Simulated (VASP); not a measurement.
Write the native input for VASP 6.6.1 that does the following.

```yaml
Task: single point
Functional: PBE
Potentials_or_basis: VASP PAW PBE potentials, release 64 (O, Se, Cd)
Cutoff: 520 eV
k_mesh: 8 × 8 × 8
Occupations: fermi-dirac, width 0.02 eV
Spin: no spin polarisation
Dipole_correction: no
Further_INCAR_settings: ALGO = Fast; EDIFF = 1e-07; NBANDS = 26
```

The structure of Cd2SeO lies in POSCAR:

```
Cd2SeO
1.0
    1.9576243339      1.1302349361      6.5471926933
   -1.9576243339      1.1302349361      6.5471926933
    0.0000000000     -2.2604698723      6.5471926933
O Se Cd
1 1 2
Direct
   -0.0016828522     -0.0016828522     -0.0016828522
    0.5046286629      0.5046286629      0.5046286629
    0.6383526440      0.6383526440      0.6383526440
    0.1087015453      0.1087015453      0.1087015453
```

The cell was built by a generator and needn't be a form met in nature.

The cell isn't the ideal one: uniaxial_z strain -0.7%.

The input as run:

INCAR

```
SYSTEM = Cd2SeO
PREC     = Accurate       ! precision mode
ENCUT    = 520            ! plane-wave cutoff, eV
EDIFF    = 1E-7           ! SCF threshold, eV
ISMEAR   = -1             ! smearing method
SIGMA    = 0.02           ! smearing width, eV
LREAL    = .False.        ! projectors in reciprocal space
LASPH    = .True.         ! aspherical terms in the spheres
NELM     = 100            ! most SCF steps
ALGO     = Fast           ! electronic algorithm
ISIF     = 2              ! what is computed and relaxed
LWAVE    = .False.        ! write WAVECAR
LCHARG   = .True.         ! write CHGCAR
GGA      = PE             ! functional
LELF     = .True.         ! ELF
LVHAR    = .True.       
NBANDS   = 26             ! bands
```

KPOINTS

```
regular mesh
0
Gamma
  8 8 8
  0 0 0
```

Potentials or basis: VASP PAW PBE potentials, release 64 (O, Se, Cd).

Run with:

```sh
$ cat potpaw_PBE.64/O/POTCAR potpaw_PBE.64/Se/POTCAR potpaw_PBE.64/Cd/POTCAR > POTCAR
$ mpirun -np 1 vasp_std > vasp.out
```

It gave:

```json
{
  "Pressure": "3.4 GPa",
  "Largest force": "0.140 eV/Å",
  "Band gap on the k mesh": "none (metal or under the smearing width)"
}
```

It took 8.2 min on 1 thread of Intel(R) Xeon(R) Platinum 8488C (Sapphire Rapids), on a shared host, peak memory 0.48 GiB.
